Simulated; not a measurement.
input.yaml

```yaml
crystal:
  lattice:
    - [-3.0656274488, 2.642393145, 1.3651765755]
    - [2.642393145, -3.0656274488, 1.3651765755]
    - [2.3259545129, 2.3259545129, -2.140330978]
  atoms:
    - { symbol: Os, position: [0.9796339843, 0.0203660157, 1.0] }
    - { symbol: Os, position: [0.7703660157, 0.2296339843, 0.5] }
hamiltonian:
  xc: revpbe
  pseudopotentials:
    kind: paw
    paw:
      Os: "pseudopotentials/Os.paw"
basis:
  ecutwfc: 420
  fft_grid_basis: typed
kpoints:
  mp_grid: { grid: [27, 27, 19], shift: [0, 0, 0] }
magnetization:
  spin_polarized: false
scf:
  occupations: { method: fermi_dirac, width: 0.1 }
```

Output

```
Warning: 4 symmetry operations that the atoms keep within the bar at which the run's group was sought (crystal.symmetry.tolerance 1.0e-5, or twice it) were not taken beside the 4 unitary ones that the detection took (of a slab, those that keep its plane). If the more symmetric cell is meant, write the vectors of crystal.lattice to more decimals, or, with the positions in fractional coordinates, give it by lengths and angles (which lays the cell in the standard orientation, to which the deck's other Cartesian keys then refer), with the lengths that are meant to be equal typed equal, the angles likewise, and each angle that the symmetry fixes typed at its exact value (of a frozen-density pass: in the run whose state it reads). The detection then takes those 4 too, where the atoms keep them as a group. The lattice (crystal.lattice as typed, or as saved on a frozen-density pass laid at its state's geometry) misses each of them by more than the tolerance, the farthest off changing a squared length by the fraction 9.8e-5. The run does not impose them: its cell is that one, or, where this deck is also told that its lattice was moved onto its group, that cell laid onto the operations that were taken. If the cell is strained on purpose, what lies past the tolerance is rightly left out.
Engine: dft, aarch64-unknown-linux-gnu
Pseudopotentials: kind: paw
Pseudopotential: Os, paw, valence charge 16, recommended cutoff 420 eV (normal) 
Functional definition: revPBE
  parameter kappa = 1.245
  parameter beta = 0.06672455060314922
  exchange = pbe_x(kappa = kappa, mu = beta*pi^2/3)
  correlation = pbe_c(beta = beta)
Crystal: 2 atoms, lattice volume = 31.079 Å³
Basis set: ecut = 420 eV, 621 PW (Γ)
Bands: 20, of which v1, the nominal top of the filled ones, is band 16 counted from 1 (15 counted from 0)
Symmetry: 4 space group operations
Space group: C2/c (ITA 15), of the structure as read, at distance tolerance 3.1e-5 Å
k-points: 3598 of 13851
Non-local potential: Os, projectors of the file, l = 0: 3, l = 1: 2, l = 2: 2, l = 3: 1
PAW form: soft (Blöchl's): semilocal exchange-correlation on the pseudo side does not see the compensation charge
PAW frozen core: Os, regenerated for the run's functional, and the local potential with it (the file was generated under x = pbe(κ = 0.804, μ = 0.2195149727645171), c = pbe(β = 0.06672455060314922))
PAW one-centre angular grid: Os, 590 points (default); XC on 64 Gauss nodes
Initial density: superposition of atomic densities (neutral atoms: chi_scale 0, normalization atom), corrected by the library's trained network
Initial wavefunctions: pseudopotential atomic-orbital guess
Functional: x = revpbe(κ = 1.245, μ = 0.2195149727645171), c = pbe(β = 0.06672455060314922)
SCF iter   1: F=—  HF=-22787.131551 eV  |F-HF|=—  |Δ(HF+E_count)|=         —  Δρ=1.05e-2  dr2=1.16e-2  ethr=1.77e-3  ⟨swp⟩=4.4  Hψ=282414  notcnv=0
SCF iter   2: F=—  HF=-22787.134135 eV  |F-HF|=—  |Δ(HF+E_count)|=   2.58e-3  Δρ=6.04e-3  dr2=3.96e-3  ethr=3.63e-5  ⟨swp⟩=2.1  Hψ=112441  notcnv=0
SCF iter   3: F=—  HF=-22787.135594 eV  |F-HF|=—  |Δ(HF+E_count)|=   1.46e-3  Δρ=5.50e-4  dr2=2.21e-4  ethr=1.24e-5  ⟨swp⟩=2.1  Hψ=99845  notcnv=0
SCF iter   4: F=—  HF=-22787.135548 eV  |F-HF|=—  |Δ(HF+E_count)|=   4.61e-5  Δρ=2.67e-4  dr2=3.79e-5  ethr=6.90e-7  ⟨swp⟩=2.0  Hψ=102417  notcnv=0
SCF iter   5: F=—  HF=-22787.135538 eV  |F-HF|=—  |Δ(HF+E_count)|=   1.02e-5  Δρ=7.48e-5  dr2=1.06e-6  ethr=1.18e-7  ⟨swp⟩=2.0  Hψ=100647  notcnv=0
SCF iter   6: F=-22787.135538 eV  HF=-22787.135538 eV  |F-HF|=3.13e-8  |Δ(HF+E_count)|=   3.29e-7  Δρ=1.63e-5  dr2=8.15e-8  ethr=3.13e-10  ⟨swp⟩=1.4  Hψ=189776  notcnv=0
SCF 1 converged in 6 iterations: F = -22787.135538 eV  dr2 = 8.15e-8
SCF converged after 6 iterations
Free energy (F): -22787.135538 eV
Harris-Foulkes:  -22787.135538 eV  (|F-HF|=3.13e-8)
Internal energy: -22787.094247 eV  (E = F + TS)
E sigma→0 (E₀):  -22787.114892 eV
Entropy (-TS):   -0.041291 eV (-20.646 meV/atom)
Fermi energy:    22.923770 eV
--- Per-component energies (eV) ---
  E_band       = -220.735490
  E_kinetic    = 1121.875171
  E_local      = -1928.301240  (includes V_loc(G=0)·N_el)
  E_nonlocal   = -4.869668
  E_hartree    = 787.221471
  E_xc         = -532.614720
  E_vxc        = -566.408493  (∫ρ·V_xc dr)
  E_paw        = -18041.879377  (= ΣΔE_a)
  E_vpaw       = -417.472059  (= ΣTr[D̂ρ^β])
  E_aug_tail   = -0.000131  (compensation charges beyond the density's cutoff)
  E_ewald      = -4188.490728
  E_core_change = -0.035024  (= ΣΔE_core)
  E_smearing   = -0.041291  (= −TS)
  E_closure    = 0.000000  (closes the sum)
  Σ components = -22787.135538   (vs F -22787.135538, Δ=0.00e0)
```

The run behind this (2 atoms in its input) took 37 s of wall time on 2 threads of Arm Neoverse V2. The host was shared, so the time is rough. The program was a development build.
